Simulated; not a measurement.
## Relaxing bismuth (bcc)

Computed with an electronic-structure code, DFT, BLYP, plane waves (420 eV) with PAW, scalar-relativistic. (PAW data from PBE, frozen cores regenerated.)

k-point mesh 11×11×11, Fermi-Dirac smearing 0.1 eV, no spin polarisation. Cell and atoms relax.

Starting structure:

```
Bi
1.0
    -1.99685    1.99685    1.99685
     1.99685   -1.99685    1.99685
     1.99685    1.99685   -1.99685
Bi
1
Direct
  0.00000 0.00000 0.00000
```

Q: What cell does the relaxation end in?

A: Im-3m with a = 4.096 Å; 34.36 Å³ per atom against 31.85 at the start (7.9 %).

Q: How much energy does the relaxation gain?

A: 27.2 meV per atom.

Timing: the BLYP relaxation behind this took 3.7 s of wall time on 2 threads of Arm Neoverse V1. The host was shared with other jobs. The program was a development build.
